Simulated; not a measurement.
Free-standing sheet of PtSO (a trial structure of the 1H type), relaxed with PBE+D3(BJ):

```
Pt O S
1.0
     3.34771    0.00000    0.00000
    -1.67385    2.89920    0.00000
     0.00000    0.00000   32.00000
Pt O S
1 1 1
Direct
  0.00000 0.00000 0.49927
  0.33333 0.66667 0.53827
  0.33333 0.66667 0.46246
```

The calculation used DFT PBE+D3(BJ), scalar-relativistic, plane waves, PAW. Plane waves to 420 eV, a k mesh through Γ of 12×12×1 on the computed 3-atom cell and Gaussian smearing (0.02 eV); no spin polarisation. The sheet is isolated along c (Coulomb cut-off).

```
Band gap on the sampled k points                  : 0.47 eV
Least direct gap                                  : 0.68 eV
Ionisation potential from the Kohn-Sham band edge : 7.83 eV (top face), 4.58 eV (bottom face)
Electron affinity from the Kohn-Sham band edge    : 7.36 eV (top face), 4.11 eV (bottom face)
```

Question: What does r2SCAN give at the same atoms (12×12×1 mesh, 500 eV)?

Answer: Band gap on the sampled k points 0.61 eV; least direct gap 0.83 eV; ionisation potential from the Kohn-Sham band edge 8.19 eV (top face), 4.76 eV (bottom face); electron affinity from the Kohn-Sham band edge 7.58 eV (top face), 4.15 eV (bottom face).

Spin-orbit coupling is left out, which matters for the bands of heavy elements. Gaps are read on the k points sampled, so a band crossing between them can be missed.

Wall-clock times with 3 atoms in the input: r2SCAN single point, 28 s; PBE+D3(BJ) single point, 55 s. They ran on one thread (processor not recorded). Each time covers all that its run computed. The program was a development build.
